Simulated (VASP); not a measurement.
# Adsorption of TaF5 on the (1 0 0) face of ZnSe, part 4 of 11

Does TaF5 stick to the (1 0 0) face of ZnSe, and does it stay whole? The molecule starts over a bridge site, flat. The start is a cell from a database of measured crystal structures.

VASP 6.6.1, plane waves and PAW; the level of theory is named at each step.

So far. Step 4 (The free molecule): The run ended after 4 ionic steps, 0.045 eV below its first step, once the forces on the free atoms met EDIFFG = -0.03. Step 4 (The free molecule): Energy at zero smearing: -39.76553 eV.

**5. Relaxing the adsorbed molecule**

This step: PBE with D3(BJ); plane waves and PAW (Zn, Se, Ta_pv, F) (VASP 6.6.1).

System of this step: TaZn8Se8F5. The cell holds 22 atoms: 8 Zn, 8 Se, 1 Ta and 5 F. Its edges and angles: a = 7.960 Å, b = 6.530 Å, c = 25.817 Å, α = 90.0°, β = 90.0°, γ = 90.0°. It derives from ZnSe. TaF5 (flat) over a bridge site of the (1 0 0) slab of ZnSe, cut from the database cell. Vacuum lies along c.

The molecule is set on the slab as cut, not on the relaxed one, and relaxes with the free layers. ISYM = 0 lifts the symmetry, but a start on a mirror plane can still stay on it.

File INCAR:

```
SYSTEM = TaZn8Se8F5
PREC = Normal
ENCUT = 400
EDIFF = 1E-05
NELM = 120
ISMEAR = 0
SIGMA = 0.05
LREAL = Auto
ALGO = Fast
GGA = PE
IVDW = 12
NBANDS = 117
LORBIT = 11
LWAVE = .FALSE.
LCHARG = .FALSE.
NCORE = 4
IBRION = 2
NSW = 70
ISIF = 2
EDIFFG = -0.05
POTIM = 0.4
MAXMIX = 40
IDIPOL = 3
LDIPOL = .TRUE.
DIPOL = 0.5 0.5 0.463
ISYM = 0
```

File POSCAR:

```
TaZn8Se8F5
1.0
    7.9599990412      0.0000000000      0.0000000000
    0.0000000000      6.5300000000      0.0000000000
    0.0000000000      0.0000000000     25.8172075894
Zn Se Ta F
8 8 1 5
Selective dynamics
Direct
    0.5000000000      0.0000000000      0.3145189100  F F F
    0.0000000000      0.0000000000      0.3145189100  F F F
    0.7500000000      0.5000000000      0.3590212800  F F F
    0.2500000000      0.5000000000      0.3590212800  F F F
    0.7500000000      0.0000000000      0.4480260200  T T T
    0.2500000000      0.0000000000      0.4480260200  T T T
    0.0000000000      0.5000000000      0.4925283900  T T T
    0.5000000000      0.5000000000      0.4925283900  T T T
    0.5000000000      0.6150000000      0.3145189100  F F F
    0.0000000000      0.6150000000      0.3145189100  F F F
    0.7500000000      0.1150000000      0.3590212800  F F F
    0.2500000000      0.1150000000      0.3590212800  F F F
    0.7500000000      0.6150000000      0.4480260200  T T T
    0.2500000000      0.6150000000      0.4480260200  T T T
    0.0000000000      0.1150000000      0.4925283900  T T T
    0.5000000000      0.1150000000      0.4925283900  T T T
    0.6335699600      0.4881767900      0.6230924700  T T T
    0.4007098900      0.4645303700      0.6230924700  T T T
    0.7500000000      0.5000000000      0.5606999700  T T T
    0.7500000000      0.5000000000      0.6854810900  T T T
    0.6529683500      0.2043228900      0.6230924700  T T T
    0.6141715800      0.7720306900      0.6230924700  T T T
```

File KPOINTS:

```
Automatic mesh
0
Gamma
2 3 1
0 0 0
```

The projector-augmented-wave data sets are Zn, Se, Ta_pv and F (PBE family, release 64).

Command:

```sh
$ mpirun -np 4 vasp_std
```

What it wrote:

```text
[banner, memory and clock lines left out]
running    4 mpi-ranks, on    1 nodes
[...]
LDA part: xc-table for (Slater+PW92), standard interpolation
 POSCAR, INCAR and KPOINTS ok, starting setup
[...]
entering main loop
       N       E                     dE             d eps       ncg     rms          rms(c)
DAV:   1     0.141564861801E+04    0.14156E+04   -0.69511E+04  1008   0.113E+03
DAV:   2     0.119747311334E+03   -0.12959E+04   -0.12544E+04  1148   0.301E+02
DAV:   3    -0.865997858718E+02   -0.20635E+03   -0.20526E+03  1064   0.128E+02
DAV:   4    -0.938478774371E+02   -0.72481E+01   -0.72150E+01  1064   0.239E+01
[...]
RMM:  21    -0.832960083213E+02   -0.23048E-04   -0.15655E-06   454   0.330E-03    0.755E-04
RMM:  22    -0.832960202612E+02   -0.11940E-04   -0.88984E-07   396   0.269E-03    0.503E-04
RMM:  23    -0.832960240406E+02   -0.37794E-05   -0.29610E-07   283   0.205E-03
   1 F= -.87385994E+02 E0= -.87385994E+02  d E =-.873860E+02
[... from here on, the cycles between the ionic steps are left out ...]
   2 F= -.87698544E+02 E0= -.87698544E+02  d E =-.312550E+00
   6 F= -.88261717E+02 E0= -.88261717E+02  d E =-.152896E+00
  11 F= -.88549298E+02 E0= -.88549298E+02  d E =-.992344E-01
  16 F= -.88622070E+02 E0= -.88622070E+02  d E =-.268586E-01
  21 F= -.88648764E+02 E0= -.88648764E+02  d E =-.424580E-02
  26 F= -.88664954E+02 E0= -.88664954E+02  d E =-.644099E-02
  31 F= -.88678763E+02 E0= -.88678763E+02  d E =-.727607E-02
  36 F= -.88697996E+02 E0= -.88697996E+02  d E =-.356302E-02
  41 F= -.88730054E+02 E0= -.88730054E+02  d E =-.744204E-02
  46 F= -.88739711E+02 E0= -.88739711E+02  d E =-.366319E-02
  51 F= -.88743848E+02 E0= -.88743848E+02  d E =-.427779E-03
  56 F= -.88747278E+02 E0= -.88747278E+02  d E =-.202868E-02
  61 F= -.88749993E+02 E0= -.88749993E+02  d E =-.103797E-02
  66 F= -.88753749E+02 E0= -.88753749E+02  d E =-.734833E-03
  69 F= -.88755098E+02 E0= -.88755098E+02  d E =-.934639E-03
  70 F= -.88755432E+02 E0= -.88755432E+02  d E =-.333960E-03
 trial-energy change:   -0.000334  1 .order   -0.000345   -0.000401   -0.000290
 step:   0.7494(harm=  0.7494)  dis= 0.00553  next Energy=   -88.755824 (dE=-0.726E-03)
```

It took 17 min on 4 MPI ranks of Intel Xeon 6975P-C (Granite Rapids), shared host; peak memory 1.1 GiB.

From OUTCAR (step 5):

```text
 Edisp (eV)   -4.02730

 dipolmoment           0.000000      0.000000      0.078879 electrons x Angstroem

 k-point     1 :       0.0000    0.0000    0.0000
  band No.  band energies     occupation
    ...
     91      -3.6773      2.00000
     92      -3.5872      2.00000
     93      -3.3992      2.00000
     94      -3.1961      2.00000
     95      -2.9462      2.00000
     96      -1.6892      0.00000
     97      -1.1255      0.00000
     98      -1.1006      0.00000
     99      -0.9682      0.00000
    100      -0.5455      0.00000
    ...

 Edisp (eV)   -4.02719

  Total      -4.29666    -9.15669    -7.49705     0.00143     1.68447     0.00546
  in kB      -5.12986   -10.93235    -8.95088     0.00170     2.01112     0.00652
  external pressure =       -8.34 kB  Pullay stress =        0.00 kB

 POSITION                                       TOTAL-FORCE (eV/Angst)
 -----------------------------------------------------------------------------------
      3.98000      0.00000      8.12000         0.000676     -1.141413      0.906449
      0.00000      0.00000      8.12000        -0.002933     -1.150236      0.906151
      5.97000      3.26500      9.26893         0.014365      0.222131     -0.067040
      1.99000      3.26500      9.26893        -0.021212      0.228341     -0.037782
      5.96761      6.42793     11.68314         0.003929      0.022518     -0.013157
      1.98774      6.43447     11.68989        -0.001727      0.008932     -0.029069
      7.93466      2.75672     12.29613         0.009086      0.007482     -0.044513
      3.95845      2.74681     12.19518        -0.008755      0.017328     -0.015017
      3.98000      4.01595      8.12000        -0.017737      0.419585     -0.566371
      0.00000      4.01595      8.12000        -0.000869      0.425475     -0.584581
      5.97000      0.75095      9.26893        -0.004786      0.468115     -0.240246
      1.99000      0.75095      9.26893         0.006989      0.467135     -0.219566
      5.95610      3.94783     11.65849         0.000020      0.013060     -0.007860
      1.96263      3.94977     11.67481         0.009280      0.005869      0.009502
[...]
-----------------------------------------------------------------------------------
    total drift:                                0.011500      0.015292     -0.075772

  FREE ENERGIE OF THE ION-ELECTRON SYSTEM (eV)
  ---------------------------------------------------
  free  energy   TOTEN  =       -88.7554320387 eV

  energy  without entropy=      -88.7554320387  energy(sigma->0) =      -88.75543204

 vacuum level on the upper side and lower side of the slab         2.109         1.857

[... 4 parts as in an earlier step ...]

[... 10 further parts left out ...]
[key lines of the parts left out:]
E-fermi :  -2.6446
```

CONTCAR:

```
TaZn8Se8F5
   1.00000000000000
     7.9599990411999997    0.0000000000000000    0.0000000000000000
     0.0000000000000000    6.5300000000000002    0.0000000000000000
     0.0000000000000000    0.0000000000000000   25.8172075893999988
  Zn              Se              Ta              F
     8     8     1     5
Selective dynamics
Direct
     0.5000000000000000    0.0000000000000000    0.3145189099999968   F   F   F
     0.0000000000000000    0.0000000000000000    0.3145189099999968   F   F   F
     0.7500000000000000    0.5000000000000000    0.3590212800000003   F   F   F
     0.2500000000000000    0.5000000000000000    0.3590212800000003   F   F   F
     0.7497003967588398    0.9843685900337870    0.4525329151584204   T   T   T
     0.2497161220334580    0.9853706667250699    0.4527945704783499   T   T   T
     0.9968160766391587    0.4221627145246915    0.4762764375604587   T   T   T
     0.4972933542081045    0.4206450895728149    0.4723663467333153   T   T   T
     0.5000000000000000    0.6150000000000020    0.3145189099999968   F   F   F
     0.0000000000000000    0.6150000000000020    0.3145189099999968   F   F   F
     0.7500000000000000    0.1150000000000020    0.3590212800000003   F   F   F
     0.2500000000000000    0.1150000000000020    0.3590212800000003   F   F   F
     0.7482540241912117    0.6045687739136376    0.4515781665550576   T   T   T
     0.2465614772678253    0.6048656229944970    0.4522104045283989   T   T   T
     0.9994217761257594    0.0784252000394405    0.5014714861938886   T   T   T
     0.5003096209148329    0.0816381477869875    0.5016027658153371   T   T   T
     0.6376526549656404    0.4753175112742078    0.6352851021982254   T   T   T
     0.4109474562412143    0.4195570611686788    0.6237820433972748   T   T   T
     0.7911743704849835    0.4909503051244653    0.5807614038965739   T   T   T
     0.7112873514223835    0.5209435165242877    0.7027831231434176   T   T   T
     0.6850089440615721    0.1929504896725316    0.6424560527197531   T   T   T
     0.5925163649609675    0.7585703998826004    0.6271272000722972   T   T   T
```

The steps of the relaxation (22 of 70):

| step | energy less that of the first step (eV) | largest force (eV/Å) |
| --- | --- | --- |
| 1 | 0.0000 | 1.6807 |
| 4 | -0.5527 | 1.6879 |
| 8 | -1.0505 | 0.5966 |
| 11 | -1.1633 | 0.4901 |
| 14 | -1.2092 | 1.0106 |
| 17 | -1.2429 | 0.3020 |
| 21 | -1.2628 | 0.2382 |
| 24 | -1.2725 | 0.3572 |
| 27 | -1.2793 | 0.2917 |
| 31 | -1.2928 | 0.4775 |
| 34 | -1.3047 | 0.2112 |
| 37 | -1.3195 | 0.4059 |
| 40 | -1.3366 | 0.4846 |
| 44 | -1.3501 | 0.2047 |
| 47 | -1.3553 | 0.1805 |
| 50 | -1.3574 | 0.2246 |
| 54 | -1.3593 | 0.1426 |
| 57 | -1.3604 | 0.2445 |
| 60 | -1.3630 | 0.1668 |
| 63 | -1.3658 | 0.1120 |
| 67 | -1.3682 | 0.0789 |
| 70 | -1.3694 | 0.0952 |

The atoms that moved most (Å):

| atom | dx | dy | dz | length |
| --- | --- | --- | --- | --- |
| Zn8 | -0.022 | -0.518 | -0.521 | 0.735 |
| Zn7 | -0.025 | -0.508 | -0.420 | 0.660 |
| F19 | 0.328 | -0.059 | 0.518 | 0.616 |
| F21 | 0.255 | -0.074 | 0.500 | 0.566 |
| F20 | -0.308 | 0.137 | 0.447 | 0.560 |
| Se15 | -0.005 | -0.239 | 0.231 | 0.332 |
| Ta17 | 0.032 | -0.084 | 0.315 | 0.327 |
| Se16 | 0.002 | -0.218 | 0.234 | 0.320 |

Final coordinates:

```xyz
22
Lattice="7.9600 0.0000 0.0000 0.0000 6.5300 0.0000 0.0000 0.0000 25.8172" Properties=species:S:1:pos:R:3
Zn    3.9800    0.0000    8.1200
Zn    0.0000    0.0000    8.1200
Zn    5.9700    3.2650    9.2689
Zn    1.9900    3.2650    9.2689
Zn    5.9676   -0.1021   11.6831
Zn    1.9877   -0.0955   11.6899
Zn   -0.0253    2.7567   12.2961
Zn    3.9585    2.7468   12.1952
Se    3.9800    4.0160    8.1200
Se    0.0000    4.0160    8.1200
Se    5.9700    0.7510    9.2689
Se    1.9900    0.7510    9.2689
Se    5.9561    3.9478   11.6585
Se    1.9626    3.9498   11.6748
Se   -0.0046    0.5121   12.9466
Se    3.9825    0.5331   12.9500
Ta    5.0757    3.1038   16.4013
F     3.2711    2.7397   16.1043
F     6.2977    3.2059   14.9936
F     5.6618    3.4018   18.1439
F     5.4527    1.2600   16.5864
F     4.7164    4.9535   16.1907
```

The run used up its steps with a largest force of 0.10 eV/Å at its last finished step, so it is continued.

[end of part 4 of 11]

[Lines on the potential files, build, host, timing and source positions are cut from VASP's logs without a mark.]

[Logs are printed without paths, hosts, clocks, repeated set-up lines and the standing remarks that a program may print on its own settings, such as how far it seeks lower states.]

[Hosts, paths, dates, database ids (printed as entryN), source tags and the programs' standing remarks are cut or masked in the printed files.]

[Runs that stopped without an error message from VASP are left out.]

[In band tables of VASP the shares of atoms and orbitals are scaled to a sum of 1 inside the atoms' spheres.]
